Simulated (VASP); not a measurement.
# MgSe3 (P6/mmm) in VASP: reference runs, part 3 of 3

VASP 6.6.1.

**8. Equation of state, PBE, 24.37 Å³/atom (volume scaled by 1.04)**

The input, INCAR:

```
SYSTEM = MgSe3
ALGO = Normal
EDIFF = 1E-7
ENCUT = 520
GGA = PE
ISIF = 2
ISMEAR = -1
LASPH = .TRUE.
LCHARG = .FALSE.
LREAL = .FALSE.
LWAVE = .FALSE.
NBANDS = 18
NELM = 60
PREC = Accurate
SIGMA = 0.05
```

The input, KPOINTS:

```
k-points
0
G
  6 6 8
  0 0 0
```

The input, POSCAR:

```
MgSe3
1.0
    5.5660850011      0.0000000000      0.0000000000
   -2.7830475664      4.8203692851      0.0000000000
    0.0000000000      0.0000000000      3.6324702789
Mg Se
1 3
Direct
    0.0000000000      0.0000000000      0.0000000000
    0.5000000000      0.0000000000      0.5000000000
    0.0000000000      0.5000000000      0.5000000000
    0.5000000000      0.5000000000      0.5000000000
```

Potentials or basis: VASP PAW PBE potentials, release 64 (Mg, Se).

Launch:

```bash
$ cat potpaw_PBE.64/Mg/POTCAR potpaw_PBE.64/Se/POTCAR > POTCAR
$ mpirun -np 1 vasp_std > vasp.out
```

OUTCAR:

```text
SYSTEM = MgSe3
   EDIFF = 1E-7
   ENCUT = 520
   GGA = PE
   ISIF = 2
   ISMEAR = -1
   LASPH = .TRUE.
   LREAL = .FALSE.
   NELM = 60
   PREC = Accurate

 Found     35 irreducible k-points:

 Following reciprocal coordinates:
            Coordinates               Weight
  0.000000  0.000000  0.000000      1.000000
  0.166667  0.000000  0.000000      6.000000
  0.333333  0.000000  0.000000      6.000000
  0.500000  0.000000  0.000000      3.000000
  0.166667  0.166667  0.000000      6.000000
  0.333333  0.166667  0.000000     12.000000
   k-points           NKPTS =     35   k-points in BZ     NKDIM =     35   number of bands    NBANDS=     18
   number of dos      NEDOS =    301   number of ions     NIONS =      4
   total plane-waves  NPLWV =  49392
   dimension x,y,z NGX =    42 NGY =   42 NGZ =   28
   dimension x,y,z NGXF=    84 NGYF=   84 NGZF=   56
   ions per type =               1   3
   NGX,Y,Z   is equivalent  to a cutoff of  12.54, 12.54, 12.81 a.u.
   NGXF,Y,Z  is equivalent  to a cutoff of  25.09, 25.09, 25.63 a.u.
 SYSTEM =  MgSe3
   PREC   = accura    normal or accurate (medium, high low for compatibility)
   ISTART =      0    job   : 0-new  1-cont  2-samecut
   ICHARG =      2    charge: 1-file 2-atom 10-const
   ISPIN  =      1    spin polarized calculation?
   LNONCOLLINEAR =      F non collinear calculations
   LSORBIT =      F    spin-orbit coupling
   LASPH  =      T    aspherical Exc in radial PAW
   ENCUT  =  520.0 eV  38.22 Ry    6.18 a.u.  10.35 10.35  6.75*2*pi/ulx,y,z
   NELM   =     60;   NELMIN=  2; NELMDL= -5     # of ELM steps
   EDIFF  = 0.1E-06   stopping-criterion for ELM
   LREAL  =      F    real-space projection
   EDIFFG = 0.1E-05   stopping-criterion for IOM
   NSW    =      0    number of steps for IOM
   IBRION =     -1    ionic relax: 0-MD 1-quasi-New 2-CG
   NFREE  =      0    steps in history (QN), initial steepest desc. (CG)
   ISIF   =      2    stress and relaxation
   ISYM   =      2    0-nonsym 1-usesym 2-fastsym
   POTIM  = 0.5000    time-step for ionic-motion
   TEBEG  =    0.0;   TEEND  =   0.0 temperature during run
   PSTRESS=    0.0 pullay stress
   NELECT =      20.0000    total number of electrons
   NUPDOWN=      -1.0000    fix difference up-down
   EMIN   =  10.00;   EMAX   =-10.00  energy-range for DOS
   EFERMI =   0.00;   METHOD = LEGACY
   ISMEAR =    -1;   SIGMA  =   0.05  broadening in eV -4-tet -1-fermi 0-gaus
   EFERMI_NEDOS =   21; number of points for ismear=-14 and -15
   IALGO  =     38    algorithm
   IMIX   =      4    mixing-type and parameters
     AMIX     =   0.40;   BMIX     =  1.00
     AMIX_MAG =   1.60;   BMIX_MAG =  1.00
  volume/ion in A,a.u.               =      24.37       164.43
  Fermi-wavevector in a.u.,A,eV,Ry     =   0.965623  1.824762 12.686440  0.932427
  Thomas-Fermi vector in A             =   2.095355
   LORBIT       =      0    0 simple, 1 ext, 2 COOP (PROOUT), +10 PAW based schemes
   GGA     = PE    functional components
   LHFCALC =     F    Hartree Fock is set to
   AEXX    =    0.0000 exact exchange contribution
   IVDW    =     0    specifies the selected vdW correction
   LEPSILON=     F    determine dielectric tensor
   LRPA    =     F    only Hartree local field effects (RPA)
 non-spin polarized calculation
  energy-cutoff  :      520.00
  volume of cell :       97.46
 maximum number of plane-waves:      2647
 NGX is ok and might be reduce to    42
   NGX = 21   NGY = 21   NGZ = 13

 number of electron      20.0000003 magnetization

 Free energy of the ion-electron system (eV)
  ---------------------------------------------------
  ext. energy  EPLUGINS =         0.00000000
  ---------------------------------------------------
  free energy    TOTEN  =       -11.75384541 eV

  energy without entropy =      -11.71615300  energy(sigma->0) =      -11.73499920

 E-fermi :   3.5099     XC(G=0):  -9.2050

 val. band max:        3.4982172282   @ k =   0.1667   0.1667   0.3750
 cond. band min:       3.5187219205   @ k =   0.1667   0.1667   0.1250
 fundamental gap:      0.0205046923
 Fermi energy:         3.5099215687

 k-point     1 :       0.0000    0.0000    0.0000
  band No.  band energies     occupation
      1     -11.5814      2.00000
      2      -8.2054      2.00000
      3      -8.2054      2.00000
      4      -3.2352      2.00000
      5      -1.4977      2.00000
      6      -1.4977      2.00000
[... 10 lines left out ...]
     17      11.4353      0.00000
     18      11.4354      0.00000
[... 85 lines left out ...]
 k-point     6 :       0.3333    0.1667    0.0000
  band No.  band energies     occupation
      1     -10.7812      2.00000
      2      -9.8204      2.00000
      3      -8.4179      2.00000
      4      -2.0278      2.00000
      5      -0.7362      2.00000
      6       1.1426      2.00000
[... 10 lines left out ...]
     17      10.4543      0.00000
     18      10.6197      0.00000

 [... further k-points ...]

------------------------ aborting loop because EDIFF is reached ----------------------------------------

  FORCE on cell =-STRESS in cart. coord.  units (eV):
  Direction    XX          YY          ZZ          XY          YZ          ZX
  --------------------------------------------------------------------------------------
  -------------------------------------------------------------------------------------
  Total       -1.1070434     -1.1070426     -0.6528372      0.0000012     -0.0000000      0.0000000
  in kB      -18.1988102    -18.1987972    -10.7320635      0.0000191     -0.0000000      0.0000000
  external PRESSURE =     -15.7098903 kB  Pullay stress =       0.0000000 kB

 VOLUME and BASIS-vectors are now :
 -----------------------------------------------------------------------------
  energy-cutoff  :      520.00
  volume of cell :       97.46
      direct lattice vectors                 reciprocal lattice vectors
     5.566085001  0.000000000  0.000000000     0.179659491  0.103726682  0.000000000
    -2.783047566  4.820369285  0.000000000     0.000000000  0.207452986  0.000000000
     0.000000000  0.000000000  3.632470279     0.000000000  0.000000000  0.275294751

 POSITION                                       TOTAL-FORCE (eV/Angst)
 -----------------------------------------------------------------------------------
      0.00000      0.00000      0.00000        -0.000000      0.000000      0.000000
      2.78304      0.00000      1.81624         0.000000      0.000000      0.000000
     -1.39152      2.41018      1.81624        -0.000000      0.000000      0.000000
      1.39152      2.41018      1.81624        -0.000000      0.000000      0.000000
 -----------------------------------------------------------------------------------
    total drift:                                0.000000     -0.000000     -0.000000

  FREE ENERGIE OF THE ION-ELECTRON SYSTEM (eV)
  ---------------------------------------------------
  free  energy   TOTEN  =       -11.7538454054 eV

  energy  without entropy=      -11.7161529984  energy(sigma->0) =      -11.73499920
```

OSZICAR:

```text
N       E                     dE             d eps       ncg     rms          rms(c)
DAV:   1     0.896575509667E+02    0.89658E+02   -0.79985E+03  1260   0.914E+02
DAV:   2    -0.488676243692E+01   -0.94544E+02   -0.90393E+02  1720   0.150E+02
DAV:   3    -0.122426187691E+02   -0.73559E+01   -0.72730E+01  1518   0.450E+01
DAV:   4    -0.123080388677E+02   -0.65420E-01   -0.65382E-01  1488   0.493E+00
DAV:   5    -0.123084617078E+02   -0.42284E-03   -0.42283E-03  1476   0.420E-01    0.610E+00
DAV:   6    -0.118418654499E+02    0.46660E+00   -0.67182E-01  1378   0.241E+00    0.372E+00
DAV:   7    -0.117631181771E+02    0.78747E-01   -0.22954E-01  1472   0.172E+00    0.117E+00
DAV:   8    -0.117598227421E+02    0.32954E-02   -0.74639E-02  1324   0.107E+00    0.295E-01
DAV:   9    -0.117538428211E+02    0.59799E-02   -0.16110E-02  1342   0.494E-01    0.669E-02
DAV:  10    -0.117538719347E+02   -0.29114E-04   -0.46476E-04  1460   0.103E-01    0.316E-02
DAV:  11    -0.117538534350E+02    0.18500E-04   -0.16526E-04  1368   0.491E-02    0.130E-02
DAV:  12    -0.117538453018E+02    0.81332E-05   -0.25399E-05  1350   0.214E-02    0.248E-03
DAV:  13    -0.117538455049E+02   -0.20307E-06   -0.11749E-06  1550   0.475E-03    0.154E-03
DAV:  14    -0.117538454054E+02    0.99497E-07   -0.19850E-07  1112   0.179E-03
   1 F= -.11753845E+02 E0= -.11734999E+02  d E =-.376924E-01
```

Wall time 27 s (1 thread of Intel Xeon 6975P-C (Granite Rapids), shared host); peak memory 0.23 GiB.

What came out:

* Free energy: -11.7538 eV
* Pressure: -1.6 GPa
* Band gap on the k mesh: none (metal or under the smearing width)

**9. Equation of state, PBE, 24.83 Å³/atom (volume scaled by 1.06)**

The input, INCAR:

```
SYSTEM = MgSe3
ALGO = Normal ; EDIFF = 1E-7
ENCUT = 520 ; GGA = PE
ISIF = 2 ; ISMEAR = -1
LASPH = .True. ; LCHARG = .False.
LREAL = .False. ; LWAVE = .False.
NBANDS = 18 ; NELM = 60
PREC = Accurate ; SIGMA = 0.05
```

The input, KPOINTS:

```
k-points
0
Gamma
  6 6 8
  0 0 0
```

The input, POSCAR:

```
MgSe3
1.0
    5.6015387277      0.0000000000      0.0000000000
   -2.8007744619      4.8510731020      0.0000000000
    0.0000000000      0.0000000000      3.6556076561
Mg Se
1 3
Direct
    0.0000000000      0.0000000000      0.0000000000
    0.5000000000      0.0000000000      0.5000000000
    0.0000000000      0.5000000000      0.5000000000
    0.5000000000      0.5000000000      0.5000000000
```

Potentials or basis: VASP PAW PBE potentials, release 64 (Mg, Se).

Launch:

```bash
$ cat potpaw_PBE.64/Mg/POTCAR potpaw_PBE.64/Se/POTCAR > POTCAR
$ mpirun -np 1 vasp_std > vasp.out
```

Run time: 28 s. Hardware: 1 thread of Intel Xeon 6975P-C (Granite Rapids), shared host; peak memory 0.24 GiB.

It converged, with:

```yaml
Free_energy: -11.7305 eV
Pressure: -2.4 GPa
Band_gap_on_the_k_mesh: none (metal or under the smearing width)
```

**10. Equation of state, PBE**

No new run: the results of the series are fitted here.

What came out:

* Equilibrium volume: 23.61 Å³/atom
* Bulk modulus at fixed shape and positions: 53 GPa
* Pressure derivative of the bulk modulus: 4.1

Energy against volume, from the lowest point:
```tsv
volume (Å³/atom)	energy (meV/atom)
22.023	19.67
22.491	9.31
22.960	2.88
23.428	0.00
23.897	0.33
24.365	3.57
24.834	9.41
```

Caveat: the cell was scaled at fixed shape and fractional positions, which overstates the stiffness of a crystal with free parameters, most of all of layers and chains.

**11. Overview**

```csv
task,cell,gap on the mesh (eV),pressure (GPa)
single point,as given,none,0.4
single point,"atoms moved at random, drawn with an rms of 0.05 Å",none,0.5
equation of state,as given,-,-
```

Alike in all rows: level PBE; potentials or basis VASP PAW PBE potentials, release 64 (Mg, Se); no spin polarisation; k mesh 6 × 6 × 8; cutoff (eV) 520; smearing fermi-dirac 0.05 eV.

Caveats: the cell was scaled at fixed shape and fractional positions, which overstates the stiffness of a crystal with free parameters, most of all of layers and chains (some runs).

Absolute energies hang on the potentials; compare differences alone.
